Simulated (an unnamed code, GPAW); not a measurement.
# ZrS2 with PBE in single-zeta orbitals from a Python script

These are simulated results from GPAW 26.7.0, not measurements. The cell was built from a prototype and was relaxed with r2SCAN in plane waves (unnamed code). It may be hypothetical. It is a single sheet, repeated along a and b, with vacuum along c. All runs are without spin polarisation.

In-plane lattice: a = 3.693 Å, b = 3.693 Å, γ = 120.0°; thickness between the outer nuclei 2.87 Å. Around Zr lie 6 S at 2.57 Å; around S lie 3 Zr at 2.57 Å.

The basis is minimal: single zeta, one radial function for each shell that the log's basis lists. It describes the filled bands fairly and the empty ones poorly.

Input script:

```python
import json
from ase import Atoms
from gpaw import GPAW, PW, FermiDirac

atoms = Atoms(['Zr', 'S', 'S'],
              cell=[[3.692732, -0.0, -0.0], [-1.846366, 3.198, 0.0], [-0.0, 0.0, 30.436942]],
              scaled_positions=[[0.0, 0.0, 0.295693], [0.333333, 0.666667, 0.342843], [0.666667, 0.333333, 0.248543]],
              pbc=True)
calc = GPAW(mode='lcao', basis='sz(dzp)', h=0.2, xc='PBE', kpts={'size': (6, 6, 1), 'gamma': True},
            occupations=FermiDirac(0.02), maxiter=100, legacy_gpaw=True, txt='gpaw.txt')
atoms.calc = calc
res = {'energy': atoms.get_potential_energy(force_consistent=True)}
res['electrons'] = calc.get_number_of_electrons()
res['k'] = calc.get_ibz_k_points().tolist()
res['levels'] = [calc.get_eigenvalues(kpt=i).tolist() for i in range(len(res['k']))]
points = [[0.0, 0.0, 0.0], [0.5, 0.0, 0.0], [0.333333, 0.333333, 0.0], [0.0, 0.5, 0.0]]
bands = calc.fixed_density(kpts=points, symmetry='off', txt='bands.txt')
res['points'] = [bands.get_eigenvalues(kpt=i).tolist() for i in range(len(points))]
json.dump(res, open('results.json', 'w'))
print('free energy (eV):', round(res['energy'], 5))
```

Command: `python run.py`.

The log gpaw.txt, trimmed of paths, versions and times, then the last line on the terminal. An iter line gives the energy in eV and the logarithms of the changes of orbitals (plane waves alone) and density (c: converged):

```
___ ___ ___ _ _ _
 |   |   |_  | | | |

 | | | | | . | | | |

 |__ |  _|___|_____|  26.7.0
 |___|_|

Input parameters:
  basis: sz(dzp)
  h: 0.2
  kpts: {gamma: True,
         size: (6, 6, 1)}
  maxiter: 100
  mode: lcao
  occupations: {fixmagmom: False,
                name: fermi-dirac,
                width: 0.02}
  xc: PBE

System changes: positions, numbers, cell, pbc, initial_charges, initial_magmoms

Initialize ...

species:
  Zr:
    name:    Zirconium
    Z:       40.0
    valence: 12
    core:    28
    charge:  0.0  # [|e|]
    compensation charges:
      type: gauss
      rc: 0.40  # [Å]
      lmax: 2
    cutoffs:
      filter: 2.39  # [Å]
      core: 1.59  # [Å]
    projectors
    | kind |    occ | energy [eV] | rcut [Å] |

    |------|--------|-------------|----------|

    |   4s |  2.000 |     -54.478 |    1.323 |

    |   5s |  2.000 |      -4.438 |    1.323 |

    |   4p |  6.000 |     -32.467 |    1.334 |

    |   5p |  0.000 |      -1.470 |    1.334 |

    |   4d |  2.000 |      -3.600 |    1.244 |

    |    d |        |      23.611 |    1.244 |

    LCAO basis set for Zr:
      Name: sz(dzp)
      Number of radial functions: 5
      Number of spherical harmonics: 13
        l=0, rc=3.8594 Bohr: 4s-sz confined orbital
        l=0, rc=10.2031 Bohr: 5s-sz confined orbital
        l=1, rc=4.4531 Bohr: 4p-sz confined orbital
        l=1, rc=13.3594 Bohr: 5p-sz confined orbital
        l=2, rc=7.9062 Bohr: 4d-sz confined orbital
      Number of RI-basis functions 0

  S:
    name:    Sulfur
    Z:       16.0
    valence: 6
    core:    10
    charge:  0.0  # [|e|]
    compensation charges:
      type: gauss
      rc: 0.24  # [Å]
      lmax: 2
    cutoffs:
      filter: 1.77  # [Å]
      core: 1.66  # [Å]
    projectors
    | kind |    occ | energy [eV] | rcut [Å] |

    |------|--------|-------------|----------|

    |   3s |  2.000 |     -17.254 |    0.974 |

    |   3p |  4.000 |      -7.008 |    0.979 |

    |    s |        |       9.957 |    0.974 |

    |    p |        |      20.203 |    0.979 |

    |    d |        |       0.000 |    0.900 |

    LCAO basis set for S:
      Name: sz(dzp)
      Number of radial functions: 2
      Number of spherical harmonics: 4
        l=0, rc=5.5156 Bohr: 3s-sz confined orbital
        l=1, rc=6.9375 Bohr: 3p-sz confined orbital
      Number of RI-basis functions 0

Reference energy: -119608.811030  # eV

Spin-paired calculation

Convergence criteria:
 Maximum [total energy] change in last 3 cyles: 0.0005 eV / valence electron
 Maximum integral of absolute [dens]ity change: 0.0001 electrons / valence electron
 Maximum integral of absolute [eigenst]ate change: 4e-08 eV^2 / valence electron
 Maximum number of scf [iter]ations: 100
 (Square brackets indicate name in SCF output, whereas a 'c' in
 the SCF output indicates the quantity has converged.)

Symmetries present (total): 1

  ( 1  0  0)
  ( 0  1  0)
  ( 0  0  1)

36 k-points: 6 x 6 x 1 Monkhorst-Pack grid + [1/12,1/12,0.000000]
20 k-points in the irreducible part of the Brillouin zone
       k-points in crystal coordinates                weights
   0:     0.00000000    0.00000000    0.00000000          1/36
   1:     0.00000000    0.16666667    0.00000000          2/36
   2:     0.00000000    0.33333333    0.00000000          2/36
   3:     0.00000000    0.50000000    0.00000000          1/36
   4:     0.16666667   -0.33333333    0.00000000          2/36
   5:     0.16666667   -0.16666667    0.00000000          2/36
   6:     0.16666667    0.00000000    0.00000000          2/36
   7:     0.16666667    0.16666667    0.00000000          2/36
   8:     0.16666667    0.33333333    0.00000000          2/36
   9:     0.16666667    0.50000000    0.00000000          2/36
          ...
  19:     0.50000000    0.50000000    0.00000000          1/36

Wave functions: LCAO
  Diagonalizer: Serial LAPACK
  Atomic Correction: dense with blas
  Data-type: complex

Occupation numbers: Fermi-Dirac:
  width: 0.0200  # eV

Eigensolver
   LCAO using direct dense diagonalizer

Densities:
  Coarse grid: 16*16*152 grid
  Fine grid: 32*32*304 grid
  Total Charge: 0.000000

Density mixing:
  Method: separate
  Backend: msr1
  Linear mixing parameter: 0.05
  old densities: 10
  Width of damping distribution: 1.1
  Damping of long wavelength oscillations: 20

Hamiltonian:
  XC and Coulomb potentials evaluated on a 32*32*304 grid
  Using the PBE Exchange-Correlation functional
  Interpolation: tri-quintic (5. degree polynomial)
  Poisson solver: FastPoissonSolver using
    Stencil: 8*3+1=25 point O(h^6) finite-difference Laplacian
    FFT axes: [np.int64(0), np.int64(1), np.int64(2)]
    FST axes: []

XC parameters: PBE with 2 nearest neighbor stencil

Total number of cores used: 1

Number of atoms: 3
Number of atomic orbitals: 21
Number of bands in calculation: 19
Number of valence electrons: 24
Bands to converge: occupied
Positions:
   0 Zr     0.000000    0.000000    8.999991    ( 0.0000,  0.0000,  0.0000)
   1 S     -0.000002    2.132001   10.435093    ( 0.0000,  0.0000,  0.0000)
   2 S      1.846368    1.065999    7.564889    ( 0.0000,  0.0000,  0.0000)

Unit cell:
           periodic     x           y           z      points  spacing
  1. axis:    yes    3.692732   -0.000000   -0.000000    16     0.1999
  2. axis:    yes   -1.846366    3.198000    0.000000    16     0.1999
  3. axis:    yes   -0.000000    0.000000   30.436942   152     0.2002

  Lengths:   3.692732   3.692732  30.436942
  Angles:   90.000000  90.000000 119.999998

Effective grid spacing dv^(1/3) = 0.2098

iter:   1   -18.554437        c
iter:   2   -18.336182        c -1.17
iter:   3   -17.910228        c -1.23
iter:   4   -17.925637        c -1.71
iter:   5   -17.900662        c -1.81
iter:   6   -17.900168        c -2.78
iter:   7   -17.899734c       c -2.70
iter:   8   -17.899732c       c -3.88
iter:   9   -17.899732c       c -4.60c

Converged after 9 iterations.

Energy contributions relative to reference atoms: (reference = -119608.811030)

Kinetic:        +10.088604
Potential:      -12.351296
External:        +0.000000
XC:             -15.910398
Entropy (-ST):   -0.000000
Local:           +0.273359
SIC:             +0.000000
--------------------------
Free energy:    -17.899732
Extrapolated:   -17.899732

Showing only first 2 kpts
 Kpt  Band  Eigenvalues  Occupancy
  0    10     -5.17252    2.00000
  0    11     -5.17138    2.00000
  0    12     -3.70343    0.00000
  0    13     -3.70259    0.00000

  1    10     -5.83326    2.00000
  1    11     -5.35894    2.00000
  1    12     -3.49861    0.00000
  1    13     -2.97360    0.00000

Fermi level: -4.30050

Gap: 1.355 eV
Transition (v -> c):
  (s=0, k=0, n=11, [0.00, 0.00, 0.00]) -> (s=0, k=19, n=12, [0.50, 0.50, 0.00])
Direct/indirect transitions are different
Direct gap: 1.468 eV
Transition at: (s=0, k=0, n=11, [0.00, 0.00, 0.00])

free energy (eV): -17.89973
```

The gap in the log is over the mesh alone; results.json adds the listed points. PBE in single-zeta orbitals gives a gap of 1.36 eV. On the same cell, plane-wave PBE (unnamed code, 12×12×1 k points and the special points) gives a gap of 1.25 eV and r2SCAN a gap of 1.59 eV; on shared hosts these took about 18 and 48 core-seconds on the 3-atom cell. Semilocal gaps usually lie below measured ones.
